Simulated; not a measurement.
Level of theory: DFT, PBE, scalar-relativistic, no spin polarisation; plane waves to 420 eV with PAW datasets, Γ-centred 6×6×6 mesh, 0.05 eV Gaussian smearing; PAW files: the program's generated set soft_2.

A crystal of composition X3InN, relaxed at this level of theory, gives this pattern between 10° and 80°.

Cu Kα1 powder pattern (kinematic, no thermal factors).
| 2θ (°) | relative intensity |
| --- | --- |
| 17.23 | 1 |
| 30.08 | 100 |
| 34.87 | 56 |
| 50.14 | 39 |
| 59.58 | 43 |
| 62.52 | 13 |
| 73.63 | 6 |

Problem. Which lattice and cell does the pattern come from?

Solution. Cubic, space group Pm-3m (No. 221), a = 5.142 Å, b = 5.142 Å, c = 5.142 Å, α = 90.00°, β = 90.00°, γ = 90.00°. The line positions fix the lattice at most, not the space group, and lines under 1 % of the strongest aren't listed; this is the group of the computed cell.

The calculation on X3InN, where X is one element, gave:

```yaml
Band_gap: zero (metallic)
Density_of_states_at_the_Fermi_level: 0.53 states/(eV·atom)
Bader_charges: X 1.15; In -1.67; N -1.79 e
f_electrons_orthogonalised_atomic_orbitals: X 0.20
Formation_energy_from_the_elements_0_K_uncorrected: -0.86 eV/atom
Bulk_modulus_Birch–Murnaghan: 65 GPa
Pressure_derivative_B0′: 3.4
```

Sites: X on 3c, In on 1a, N on 1b.

Problem. Which element is X?
A. Ba
B. Ce
C. La
D. Cs

Solution. C. X is La, so the compound is La3InN.

The start was a prototype's sites filled with these elements; the Crystallography Open Database holds the compound in this structure.

No spin–orbit coupling, a notable omission for heavy elements. The cell is a metal with an odd number of electrons, and spin polarisation wasn't tried.

Run times: 8 of the runs behind this (PBE single point; inputs of 5 atoms) took 2.3 to 18 s of wall time each (median 2.5 s), on 4 threads of Intel Xeon Platinum 8259CL (Skylake/Cascade Lake). Launch command: `dft run input.yaml --threads 4 --pin off --max-ram 8192MiB --backend cpu --events-out ev --progress --plain --runs-dir out`. The hosts were shared, and the program was a development build.
